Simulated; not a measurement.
The calculation used DFT PBE, scalar-relativistic, plane waves, PAW. Settings: cutoff 420 eV, Γ-centred meshes spaced at most about 0.3 Å⁻¹, and about 0.25 Å⁻¹ or finer for metals (2π included), Gaussian smearing. No spin polarisation.

These are static total energies at zero pressure.

Two relaxed structures of Si₅Sn:

A.

```yaml
crystal:
  lattice:
    - [3.64535, 0.00000, 0.00000]
    - [-1.82268, 3.15697, 0.00000]
    - [0.00000, 0.00000, 9.60529]
  atoms:
    - { symbol: Si, position: [0.00000, 0.00000, 0.00000] }
    - { symbol: Si, position: [0.33333, 0.66667, 0.84005] }
    - { symbol: Si, position: [0.66667, 0.33333, 0.71055] }
    - { symbol: Si, position: [0.33333, 0.66667, 0.28945] }
    - { symbol: Si, position: [0.66667, 0.33333, 0.15995] }
    - { symbol: Sn, position: [0.00000, 0.00000, 0.50000] }
```

B.

```yaml
crystal:
  lattice:
    - [5.38274, 0.00000, 0.00000]
    - [-2.69137, 4.66159, 0.00000]
    - [0.00000, 0.00000, 4.16440]
  atoms:
    - { symbol: Si, position: [0.50000, 0.50000, 0.50000] }
    - { symbol: Si, position: [0.00000, 0.50000, 0.50000] }
    - { symbol: Si, position: [0.50000, 0.00000, 0.50000] }
    - { symbol: Si, position: [0.66667, 0.33333, 0.00000] }
    - { symbol: Si, position: [0.33333, 0.66667, 0.00000] }
    - { symbol: Sn, position: [0.00000, 0.00000, 0.00000] }
```

Question: Which would you expect to be lower, and how large is the difference?

Answer: A is lower, by 190 meV/atom. A has space group P-3m1 (No. 164), 18.4 Å³/atom and no gap on its mesh; B has the CaCu5 type, space group P6/mmm (No. 191), 17.4 Å³/atom and no gap. Counting Si atoms around Sn (those within 1.25 times the shortest such distance or 1.15 times the sum of covalent radii; a plus sign parts nearer from farther groups; the shortest distance is added where it is long for a bond), A has Sn 6 and B has Sn 6+12 from 3.1 Å. The lower one is the more open, so pressure narrows the difference. Even the lower one lies +0.33 eV/atom against the reference forms of the elements (uncorrected), so neither is stable at this level. In A, Si on a site of symmetry -3m is surrounded by 6 Si at 2.61 Å; Si on a site of symmetry 3m is surrounded by 3 Si at 2.44 Å and 3 Si at 2.61 Å; around Sn lie 6 Si at 2.92 Å; 1 more site not described. In B, Si on a site of symmetry mmm has 8 Si at 2.60–2.69 Å and 4 Sn at 3.40 Å; around Si on a site of symmetry -6m2 lie 6 Si at 2.60 Å, 3 Si at 3.11 Å and 3 Sn at 3.11 Å; Sn has 6 Si at 3.11 Å and 12 Si at 3.40 Å. Both come from invented guesses.

Cells relaxed within their symmetry can be saddle points.
